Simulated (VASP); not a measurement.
**Results of a VASP single-point calculation on MgSe (strained zincblende)**

POSCAR

```
Mg Se
 1.0000000000000000
     0.0000000000000000    2.9438060713000000    2.9438060713000000
     2.9438060713000000    0.0000000000000000    2.9438060713000000
     2.9438060713000000    2.9438060713000000    0.0000000000000000
 Mg  Se
   1   1
Cartesian
  0.0000000000000000  0.0000000000000000  0.0000000000000000
  1.4719030356500000  1.4719030356500000  1.4719030356500000
```

```yaml
gap_between_bands_v_and_c: 2.77 eV
least_direct_gap: 2.77 eV
```

Band v is the last that the valence electrons fill when counted band by band, and c is the next. Levels in eV from the top of v:

```json
{"point": "Γ", "v−1": "0.00", "v": "0.00", "c": "2.77", "c+1": "7.19"}
{"point": "X", "v−1": "-1.15", "v": "-1.15", "c": "3.41", "c+1": "4.93"}
{"point": "K", "v−1": "-2.01", "v": "-0.91", "c": "4.31", "c+1": "6.47"}
{"point": "L", "v−1": "-0.38", "v": "-0.38", "c": "4.32", "c+1": "6.98"}
{"point": "W", "v−1": "-1.95", "v": "-1.45", "c": "5.22", "c+1": "7.31"}
```

**Question.** Which of these levels of theory gave these results?
A. HSE06
B. PBE0
C. r²SCAN
D. LDA
E. PBE
F. PBE with spin–orbit coupling
G. PBEsol

**Answer.** E.

The INCAR was:

```
IBRION = -1
GGA = PE
NELM = 120
ISIF = 2
LREAL = .FALSE.
LWAVE = .FALSE.
NSW = 0
ISMEAR = -1
LELF = .TRUE.
LASPH = .TRUE.
NBANDS = 11
EDIFF = 1E-7
PREC = Accurate
ENCUT = 520
SIGMA = 0.02
LCHARG = .TRUE.
```

Timing: the PBE single point behind this (2 atoms in its input) took 11 s of wall time on one MPI rank of Intel Xeon Platinum 8488C. The command was `mpirun -np 1 vasp_std`. The host was shared with other jobs.
